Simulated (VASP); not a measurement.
# Pt (Pm-3m) in VASP: further runs, part 2 of 2

VASP 6.6.1.

### 3 Single point, PBE (cell and atoms relaxed from a first guess)

File INCAR:

```
SYSTEM = Pt
ALGO = Fast
EDIFF = 1E-7
ENCUT = 520
GGA = PE
ISIF = 2
ISMEAR = -1
LASPH = .True.
LCHARG = .True.
LELF = .True.
LREAL = .False.
LVHAR = .True.
LWAVE = .False.
NBANDS = 11
NELM = 100
PREC = Accurate
SIGMA = 0.08
```

File KPOINTS:

```
k-points
0
Gamma
  12 12 12
  0 0 0
```

File POSCAR:

```
Pt
1.0
    2.6249474255      0.0000000000      0.0000000000
    0.0000000000      2.6249474255      0.0000000000
    0.0000000000      0.0000000000      2.6249474255
Pt
1
Direct
    0.0000000000      0.0000000000      0.0000000000
```

Potentials or basis: VASP PAW PBE potentials, release 64 (Pt).

Started as:

```sh
cat potpaw_PBE.64/Pt/POTCAR > POTCAR
mpirun -np 1 vasp_std > vasp.out
```

OUTCAR:

```text
SYSTEM = Pt
   EDIFF = 1E-7
   ENCUT = 520
   GGA = PE
   ISIF = 2
   ISMEAR = -1
   LASPH = .True.
   LREAL = .False.
   NELM = 100
   PREC = Accurate

 ion  position               nearest neighbor table
   1  0.000  0.000  0.000-

  LATTYP: Found a simple cubic cell.
 ALAT       =     2.6249474255

  Lattice vectors:

 A1 = (   2.6249474255,   0.0000000000,   0.0000000000)
 A2 = (   0.0000000000,   2.6249474255,   0.0000000000)
 A3 = (   0.0000000000,   0.0000000000,   2.6249474255)

[... 514 lines left out ...]
     10      28.8506      0.00000
     11      31.7645      0.00000

 [... further k-points ...]

------------------------ aborting loop because EDIFF is reached ----------------------------------------

  FORCE on cell =-STRESS in cart. coord.  units (eV):
  Direction    XX          YY          ZZ          XY          YZ          ZX
  --------------------------------------------------------------------------------------
  -------------------------------------------------------------------------------------
  Total       -0.0527418     -0.0527418     -0.0527418     -0.0000000      0.0000000     -0.0000000
  in kB       -4.6720077     -4.6720077     -4.6720077     -0.0000000      0.0000000     -0.0000000
  external PRESSURE =      -4.6720077 kB  Pullay stress =       0.0000000 kB

 VOLUME and BASIS-vectors are now :
 -----------------------------------------------------------------------------
  energy-cutoff  :      520.00
  volume of cell :       18.09
      direct lattice vectors                 reciprocal lattice vectors
     2.624947425  0.000000000  0.000000000     0.380960011  0.000000000  0.000000000
     0.000000000  2.624947425  0.000000000     0.000000000  0.380960011  0.000000000
     0.000000000  0.000000000  2.624947425     0.000000000  0.000000000  0.380960011

 POSITION                                       TOTAL-FORCE (eV/Angst)
 -----------------------------------------------------------------------------------
      0.00000      0.00000      0.00000         0.000000      0.000000      0.000000
 -----------------------------------------------------------------------------------
    total drift:                                0.000000      0.000000      0.000000

  FREE ENERGIE OF THE ION-ELECTRON SYSTEM (eV)
  ---------------------------------------------------
  free  energy   TOTEN  =        -5.6656706349 eV

  energy  without entropy=       -5.6375802880  energy(sigma->0) =       -5.65162546
```

Run time: 6.4 s. Hardware: 1 thread of Intel Xeon 6975P-C (Granite Rapids), shared host; peak memory 0.13 GiB.

Results:

```
Free energy            : -5.6657 eV
Pressure               : -0.5 GPa
Band gap on the k mesh : none (metal or under the smearing width)
```

### 4 Relaxation of cell and atoms, PBE (cell and atoms relaxed from a first guess)

File INCAR:

```
SYSTEM = Pt
ALGO = Normal
EDIFF = 1E-6
EDIFFG = -0.005
ENCUT = 600
GGA = PE
IBRION = 2
ISIF = 3
ISMEAR = -1
LASPH = .TRUE.
LCHARG = .FALSE.
LREAL = .FALSE.
LWAVE = .FALSE.
NELM = 100
NSW = 100
PREC = Accurate
SIGMA = 0.08
```

File KPOINTS:

```
k-points
0
G
  12 12 12
  0 0 0
```

File POSCAR:

```
Pt
1.0
    2.6284246800      0.0000000000      0.0000000000
    0.0000000000      2.6284246800      0.0000000000
    0.0000000000      0.0000000000      2.6284246800
Pt
1
Direct
    0.0000000000      0.0000000000      0.0000000000
```

Started as:

```sh
cat potpaw_PBE.64/Pt/POTCAR > POTCAR
mpirun -np 1 vasp_std > vasp.out
```

Wall time 9.2 s (1 thread of Intel Xeon 6975P-C (Granite Rapids), shared host); peak memory 0.15 GiB.

Results (log left out):

```
Free energy                            : -5.6658 eV
Relaxed volume                         : 18.05 Å³/atom
Relaxed cell                           : a = 2.623 Å, b = 2.623 Å, c = 2.623 Å, α = 90.00°, β = 90.00°, γ = 90.00°
Space group after relaxing (to 0.05 Å) : Pm-3m (No. 221)
Energy gained by relaxing              : 0.4 meV/atom
Ionic steps                            : 3
Pressure after relaxing                : 0.0 GPa
Band gap on the k mesh                 : none (metal or under the smearing width)
```

Step by step:
```tsv
step	energy change (eV)	largest force (eV/Å)	pressure (GPa)	volume (Å³)
1	0.0000	0.0000	-1.11	18.16
2	0.0012	0.0000	2.38	17.83
3	-0.0004	0.0000	0.01	18.05
```

Final structure:
```yaml
crystal:
  lattice:
    - [2.62309, 0.00000, 0.00000]
    - [0.00000, 2.62309, 0.00000]
    - [0.00000, 0.00000, 2.62309]
  atoms:
    - { symbol: Pt, position: [0.00000, 0.00000, 0.00000] }
```

Levels at points of the mesh, in eV from the Fermi level:
| k point | band 1 | band 2 | band 3 | band 4 | band 5 | band 6 | band 7 | band 8 | band 9 |
| --- | --- | --- | --- | --- | --- | --- | --- | --- | --- |
| (0.00, 0.00, 0.00) | -8.33 | -5.57 | -5.57 | 0.33 | 0.33 | 0.33 | 15.23 | 15.23 | 15.23 |
| (0.50, 0.00, 0.00) | -5.73 | -5.00 | -1.80 | -1.80 | -0.42 | 0.54 | 4.47 | 16.55 | 19.56 |
| (0.50, 0.50, 0.00) | -5.72 | -4.55 | -1.40 | -1.40 | 1.95 | 4.53 | 4.53 | 9.52 | 13.43 |
| (0.50, 0.50, 0.50) | -4.74 | -4.74 | -4.74 | 2.09 | 2.09 | 10.04 | 10.04 | 10.04 | 10.05 |

### 5 Overview

| task | level | cell | cutoff (eV) | gap on the mesh (eV) | pressure (GPa) |
| --- | --- | --- | --- | --- | --- |
| single point | r2SCAN | functional r2scan, volume scaled by 1.04 | 520 | none | -10.7 |
| single point | PBE | cell and atoms relaxed from a first guess | 520 | none | -0.5 |
| relaxation of cell and atoms | PBE | relaxed from: cell and atoms relaxed from a first guess | 600 | none | 0.0 |

Alike in all rows: potentials or basis VASP PAW PBE potentials, release 64 (Pt); no spin polarisation; k mesh 12 × 12 × 12; smearing fermi-dirac 0.08 eV.

Caveats: the PAW data sets were made with another functional, which shifts forces and pressure a little (some runs).

Absolute energies hang on the potentials; compare differences alone.
